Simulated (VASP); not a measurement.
**BP (strained wurtzite): a PBE single-point calculation in VASP**

INCAR

```
EDIFF = 1E-7
NELM = 120
SIGMA = 0.02
ISMEAR = -1
ENCUT = 520
LCHARG = .FALSE.
IBRION = -1
ISIF = 2
NSW = 0
GGA = PE
NBANDS = 16
LWAVE = .FALSE.
LASPH = .TRUE.
LREAL = .FALSE.
PREC = Accurate
```

KPOINTS

```
KPOINTS created by Atomic Simulation Environment
0
Gamma
12 12 6
0 0 0
```

KPOINTS_OPT

```
special points
6
Reciprocal
0.0000000000 0.0000000000 0.0000000000 1
0.5000000000 0.0000000000 0.0000000000 1
0.3333333333 0.3333333333 0.0000000000 1
0.0000000000 0.0000000000 0.5000000000 1
0.5000000000 0.0000000000 0.5000000000 1
0.3333333333 0.3333333333 0.5000000000 1
```

POSCAR

```
B  P
 1.0000000000000000
     3.1748589795614675    0.0000000000000000    0.0000000000000000
    -1.5874294897807337    2.7495085297333706    0.0000000000000000
     0.0000000000000000    0.0000000000000000    5.2977210319000001
 B   P
   2   2
Cartesian
  0.0000000000000001  1.8330056864889137  0.0033923152710528
  1.5874294897807337  0.9165028432444569  2.6522528312210523
  0.0000000000000001  1.8330056864889137  1.9832530716914472
  1.5874294897807337  0.9165028432444569  4.6321135876414479
```

VASP ran with the recommended PBE PAW datasets (16 valence electrons in the cell).

Command

```
mpirun -np 1 vasp_std
```

OSZICAR

```
N       E                     dE             d eps       ncg     rms          rms(c)
DAV:   1     0.327722550794E+02    0.32772E+02   -0.68285E+03  2432   0.883E+02
DAV:   2    -0.249862606208E+02   -0.57759E+02   -0.52580E+02  3480   0.157E+02
DAV:   3    -0.272563601752E+02   -0.22701E+01   -0.22593E+01  3352   0.287E+01
DAV:   4    -0.272719498864E+02   -0.15590E-01   -0.15587E-01  3032   0.288E+00
DAV:   5    -0.272721352312E+02   -0.18534E-03   -0.18534E-03  3360   0.302E-01    0.103E+01
DAV:   6    -0.260118640954E+02    0.12603E+01   -0.12927E+00  3392   0.710E+00    0.574E+00
DAV:   7    -0.258245708526E+02    0.18729E+00   -0.43552E-01  3448   0.378E+00    0.161E+00
DAV:   8    -0.258096479564E+02    0.14923E-01   -0.41419E-02  3000   0.129E+00    0.291E-01
DAV:   9    -0.258102873463E+02   -0.63939E-03   -0.26167E-03  3240   0.329E-01    0.104E-01
DAV:  10    -0.258105791010E+02   -0.29175E-03   -0.33049E-04  2888   0.110E-01    0.367E-02
DAV:  11    -0.258106243824E+02   -0.45281E-04   -0.43789E-05  3248   0.416E-02    0.337E-02
DAV:  12    -0.258106265006E+02   -0.21181E-05   -0.43960E-06  2976   0.124E-02    0.375E-03
DAV:  13    -0.258106271131E+02   -0.61251E-06   -0.12785E-06  3128   0.687E-03    0.608E-03
DAV:  14    -0.258106271031E+02    0.99553E-08   -0.76693E-08  2352   0.204E-03
   1 F= -.25810627E+02 E0= -.25810627E+02  d E =-.172464E-11
       N       E                     dE             ncg
DAV:   1     0.222699448740E+04   -0.23092E+04      192
DAV:   2     0.190115253441E+04   -0.32584E+03      272
DAV:   3     0.188867447542E+04   -0.12478E+02      240
DAV:   4     0.188857054769E+04   -0.10393E+00      248
DAV:   5     0.188856901853E+04   -0.15292E-02      248
DAV:   6     0.188856897879E+04   -0.39733E-04      264
DAV:   7     0.188856897739E+04   -0.14084E-05      240
DAV:   8     0.188856897733E+04   -0.60172E-07      216
```

From OUTCAR

```
k-points           NKPTS =     76   k-points in BZ     NKDIM =     76   number of bands    NBANDS=     16

   NELECT =      16.0000    total number of electrons

   dimension x,y,z NGX =    24 NGY =   24 NGZ =   40
   dimension x,y,z NGXF=    48 NGYF=   48 NGZF=   80

  energy-cutoff  :      520.00
  volume of cell :       46.25
      direct lattice vectors                 reciprocal lattice vectors
     3.174858980  0.000000000  0.000000000     0.314974620  0.181850682  0.000000000
    -1.587429490  2.749508530  0.000000000     0.000000000  0.363701363  0.000000000
     0.000000000  0.000000000  5.297721032     0.000000000  0.000000000  0.188760411

 k-points in reciprocal lattice and weights: KPOINTS created by Atomic Simulation Env
   0.00000000  0.00000000  0.00000000       0.001
   0.08333333 -0.00000000  0.00000000       0.007
   0.16666667  0.00000000  0.00000000       0.007
   0.25000000  0.00000000  0.00000000       0.007
   0.33333333  0.00000000  0.00000000       0.007
   0.41666667  0.00000000  0.00000000       0.007
   0.50000000  0.00000000  0.00000000       0.003
   0.08333333  0.08333333  0.00000000       0.007
   ...

 E-fermi :   8.2935

 k-point     1 :       0.0000    0.0000    0.0000
  band No.  band energies     occupation
      1      -8.0123      2.00000
      2      -4.7944      2.00000
      3      -1.5739      2.00000
      4       5.7758      2.00000
      5       5.7758      2.00000
      6       7.3870      2.00000
      7       7.8757      2.00000
      8       7.8757      2.00000
      9      10.6493      0.00000
     10      10.6493      0.00000
     11      10.9723      0.00000
     12      11.2063      0.00000
     13      13.6539      0.00000
     14      13.6539      0.00000
     15      15.7835      0.00000
     16      17.2059      0.00000

 k-point     2 :       0.0833   -0.0000    0.0000
  band No.  band energies     occupation
      1      -7.8985      2.00000
      2      -4.6881      2.00000
      3      -1.4759      2.00000
      4       5.0287      2.00000
      5       5.5230      2.00000
      6       7.2150      2.00000
      7       7.2743      2.00000
      8       7.6553      2.00000
      9      10.5373      0.00000
     10      10.9941      0.00000
     11      11.1460      0.00000
     12      11.8529      0.00000
     13      13.6484      0.00000
     14      14.0780      0.00000
     15      16.1728      0.00000
     16      16.3239      0.00000

 k-point     3 :       0.1667    0.0000    0.0000
  band No.  band energies     occupation
      1      -7.5594      2.00000
      2      -4.3753      2.00000
      3      -1.1923      2.00000
      4       3.4790      2.00000
      5       4.9658      2.00000
      6       5.8930      2.00000
      7       6.7383      2.00000
      8       7.1505      2.00000
      9      10.2007      0.00000
     10      11.4810      0.00000
     11      11.7277      0.00000
     12      13.0755      0.00000
     13      13.5149      0.00000
     14      15.1570      0.00000
     15      15.2316      0.00000
     16      16.9182      0.00000

 k-point     4 :       0.2500    0.0000    0.0000
  band No.  band energies     occupation
      1      -7.0036      2.00000
      2      -3.8810      2.00000
      3      -0.7798      2.00000
      4       1.8492      2.00000
      5       4.2847      2.00000
      6       4.3815      2.00000
      7       5.9706      2.00000
      8       6.6044      2.00000
      9       9.8257      0.00000
     10      11.8120      0.00000
     11      12.2861      0.00000
     12      13.1179      0.00000
     13      13.3092      0.00000
     14      15.8678      0.00000
     15      16.5393      0.00000
     16      17.4777      0.00000

 k-point     5 :       0.3333    0.0000    0.0000
  band No.  band energies     occupation
      1      -6.2538      2.00000
      2      -3.2987      2.00000
      3      -0.5989      2.00000
      4       0.7864      2.00000
      5       2.7004      2.00000
      6       3.9107      2.00000
      7       5.0201      2.00000
      8       6.1574      2.00000
      9       9.4598      0.00000
     10      11.8500      0.00000
     11      12.4345      0.00000
     12      12.8666      0.00000
     13      13.2672      0.00000
     14      17.0718      0.00000
     15      17.6995      0.00000
     16      17.8428      0.00000

 k-point     6 :       0.4167    0.0000    0.0000
  band No.  band energies     occupation
      1      -5.3834      2.00000
      2      -3.0474      2.00000
      3      -0.9906      2.00000
      4       1.0132      2.00000
      5       1.3330      2.00000
      6       3.6126      2.00000
      7       4.0781      2.00000
      8       5.8721      2.00000
      9       9.1800      0.00000
     10      11.6718      0.00000
     11      12.3915      0.00000
     12      12.6637      0.00000
     13      13.8269      0.00000
     14      16.6490      0.00000
     15      17.2591      0.00000
     16      19.0159      0.00000

 k-point     7 :       0.5000    0.0000    0.0000
  band No.  band energies     occupation
      1      -4.8108      2.00000
      2      -3.3495      2.00000
      3      -0.8222      2.00000
      4       0.5229      2.00000
      5       1.4022      2.00000
      6       3.5111      2.00000
      7       3.5924      2.00000
      8       5.7746      2.00000
      9       9.0756      0.00000
     10      11.5931      0.00000
     11      12.3578      0.00000
     12      12.6015      0.00000
     13      14.2316      0.00000
     14      16.0920      0.00000
     15      17.3264      0.00000
     16      19.4164      0.00000

 k-point     8 :       0.0833    0.0833    0.0000
  band No.  band energies     occupation
      1      -7.6720      2.00000
      2      -4.4785      2.00000
      3      -1.2847      2.00000
      4       4.0145      2.00000
      5       4.9653      2.00000
      6       6.3726      2.00000
      7       6.9290      2.00000
      8       7.1940      2.00000
      9      10.8044      0.00000
     10      10.9797      0.00000
     11      11.4101      0.00000
     12      12.8828      0.00000
     13      13.7964      0.00000
     14      14.4819      0.00000
     15      15.5821      0.00000
     16      16.4935      0.00000

 k-point     9 :       0.1667    0.0833    0.0000
  band No.  band energies     occupation
      1      -7.2241      2.00000
      2      -4.0730      2.00000
      3      -0.9302      2.00000
      4       2.5756      2.00000
      5       4.1895      2.00000
      6       5.0182      2.00000
      7       6.3554      2.00000
      8       6.5242      2.00000
      9      10.5575      0.00000
     10      11.6541      0.00000
     11      11.8253      0.00000
     12      13.4526      0.00000
     13      13.7313      0.00000
     14      15.0301      0.00000
     15      15.4837      0.00000
     16      16.7433      0.00000

 k-point    10 :       0.2500    0.0833    0.0000
  band No.  band energies     occupation
      1      -6.5689      2.00000
      2      -3.5203      2.00000
      3      -0.5569      2.00000
      4       1.2118      2.00000
      5       3.3985      2.00000
      6       3.6509      2.00000
      7       5.5220      2.00000
      8       5.9453      2.00000
      9      10.2372      0.00000
     10      11.7029      0.00000
     11      12.3304      0.00000
     12      13.3627      0.00000
     13      13.5906      0.00000
     14      15.7750      0.00000
     15      16.9004      0.00000
     16      17.3865      0.00000

 k-point    11 :       0.3333    0.0833    0.0000
  band No.  band energies     occupation
      1      -5.7446      2.00000
      2      -3.0279      2.00000
      3      -0.7814      2.00000
      4       0.8844      2.00000
      5       1.9937      2.00000
      6       3.1718      2.00000
      7       4.5599      2.00000
      8       5.5395      2.00000
      9       9.9829      0.00000
     10      11.2168      0.00000
     11      12.6711      0.00000
     12      13.4455      0.00000
     13      13.7617      0.00000
     14      17.0913      0.00000
     15      17.2282      0.00000
     16      17.4076      0.00000

 k-point    12 :       0.4167    0.0833    0.0000
  band No.  band energies     occupation
      1      -4.9132      2.00000
      2      -3.1842      2.00000
      3      -0.8433      2.00000
      4       0.7930      2.00000
      5       1.3568      2.00000
      6       3.0066      2.00000
      7       3.7346      2.00000
      8       5.3321      2.00000
      9       9.8400      0.00000
     10      10.9040      0.00000
     11      12.7254      0.00000
     12      13.5241      0.00000
     13      14.2564      0.00000
     14      16.2371      0.00000
     15      17.2932      0.00000
     16      18.7879      0.00000

 ...

  Total        1.0140496      1.0140496      0.2320025      0.0000000      0.0000000      0.0000000
  in kB       35.1318635     35.1318635      8.0377518      0.0000000      0.0000000      0.0000000
  external PRESSURE =      26.1004929 kB  Pullay stress =       0.0000000 kB

 POSITION                                       TOTAL-FORCE (eV/Angst)
 -----------------------------------------------------------------------------------
      0.00000      1.83301      0.00339         0.000000     -0.000000      0.006088
      1.58743      0.91650      2.65225        -0.000000      0.000000      0.006088
      0.00000      1.83301      1.98325         0.000000     -0.000000     -0.006088
      1.58743      0.91650      4.63211        -0.000000      0.000000     -0.006088
 -----------------------------------------------------------------------------------
    total drift:                                0.000000      0.000000     -0.000044

  FREE ENERGIE OF THE ION-ELECTRON SYSTEM (eV)
  ---------------------------------------------------
  free  energy   TOTEN  =       -25.8106271031 eV

  energy  without entropy=      -25.8106271031  energy(sigma->0) =      -25.81062710
```

```json
{
  "gap between bands v and c": "0.96 eV",
  "least direct gap": "2.77 eV",
  "pressure": "2.6 GPa"
}
```

Band v is the last that the valence electrons fill when counted band by band, and c is the next.

The run took about 49 s on one core of a shared host (Intel Xeon Platinum 8488C) and held 0.21 GiB at most.
